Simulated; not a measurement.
Computed with an electronic-structure code, DFT PBE, scalar-relativistic, plane waves, PAW. All cells share a 420 eV cutoff and Γ-centred k meshes spaced at most about 0.3 Å⁻¹ (about 0.25 or finer for metals, 2π included). No spin polarisation.

Temperature and zero-point effects are left out.

Problem. Which of these relaxed structures of BeB3 is the lowest in energy?
1.

```
Be B
1.0
     3.16092    1.82496    1.54743
    -3.16092    1.82496    1.54743
     0.00000   -3.64991    1.54743
Be B
2 6
Direct
  0.50000 0.50000 0.50000
  0.00000 0.00000 0.00000
  0.16762 0.33237 0.75000
  0.75000 0.16762 0.33237
  0.33237 0.75000 0.16762
  0.83237 0.66763 0.25000
  0.25000 0.83237 0.66763
  0.66763 0.25000 0.83237
```

2.

```
Be B
1.0
     4.72830    0.00000    0.00000
     0.00000    3.08917    0.00000
    -0.83129    0.00000    5.22449
Be B
2 6
Direct
  0.18137 0.50000 0.48225
  0.81617 0.00000 0.95094
  0.42252 0.25279 0.78926
  0.42252 0.74721 0.78926
  0.99665 0.00000 0.31068
  0.08605 0.50000 0.85203
  0.99507 0.50000 0.15559
  0.07967 0.00000 0.67006
```

3.

```
Be B
1.0
     3.44814    0.00000    0.00000
    -1.72407    2.98617    0.00000
     0.00000    0.00000    3.40555
Be B
1 3
Direct
  0.00000 0.00000 0.50000
  0.83343 0.66686 0.00000
  0.83343 0.16657 0.00000
  0.33314 0.16657 0.00000
```

Solution. 2. The next of these, cell 3, lies 0.38 eV/atom higher. Forms: cell 2 Pm; cell 3 P-6m2; cell 1 R-3c. Counting B atoms around Be (those within 1.25 times the shortest such distance or 1.15 times the sum of covalent radii): cell 2 has Be 8; cell 3 has Be 6; cell 1 has Be 6. Cell 2 holds B–B nets (shortest 1.53 Å); cell 3 holds B–B nets (shortest 1.72 Å); cell 1 holds B–B chains (shortest 1.80 Å). Origin: cell 1 and cell 3, invented; cell 2, invented, then shaken at random and relaxed again. Even the lowest of the cells shown lies +0.20 eV/atom against the elements.

For metals, differences of a few meV/atom aren't resolved. Cells relaxed within their symmetry can be saddle points. Some types were kept out of the candidates beforehand, so the set may lack a known form.
